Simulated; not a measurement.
This Zr2Se structure is the end of a relaxation. The cell was found from a structure generator's guess, not taken from experiment.

Method: DFT PBE, scalar-relativistic, plane waves, PAW. Cutoff 420 eV, Γ-centred mesh, Gaussian smearing, no spin polarisation.

```
Zr Se
1.0
     3.68085    0.00000    0.00000
     0.00000    3.68085    0.00000
     0.00000    0.00000    5.84704
Zr Se
2 1
Direct
  0.50000 0.50000 0.50000
  0.50000 0.50000 0.00000
  0.00000 0.00000 0.50000
```

The zero of energy is the elements' standard structures at the same level; no fitted shifts are applied.

(1) Find its symmetry and describe it.

(2) What is its formation energy per atom?

(3) Is it a metal?

Answers

(1) P4/mmm (No. 123). Conventional cell: a = 3.681 Å, c = 5.847 Å. Zr on its first site has 4 Se at 2.60 Å, 2 Zr at 2.92 Å and 4 Zr at 3.68 Å; Zr on its second site has 2 Zr at 2.92 Å and 4 Zr at 3.68 Å; around Se lie 4 Zr at 2.60 Å.

(2) +0.21 eV/atom. A positive value: parting into the elements would lower its energy.

(3) Yes, bands cross the Fermi level on the 12×12×8 mesh.

The last run used a 12×12×8 mesh (in the run's order of axes) for its 3-atom cell and Gaussian smearing of 0.10 eV. The reference form of Se is held partly by dispersion forces, which this level lacks. Symmetry constrained the relaxation, so the result can be a saddle point.

Wall-clock times with 3 atoms in the input, where recorded: PBE single point (2 runs), 1.4 to 6.3 s each; PBE cell relaxation (2 runs), 18 to 29 s each. They ran on one thread of Intel Xeon 6975P-C (Granite Rapids). Each time covers all that its run computed. The hosts were shared with other jobs. The program was a development build.
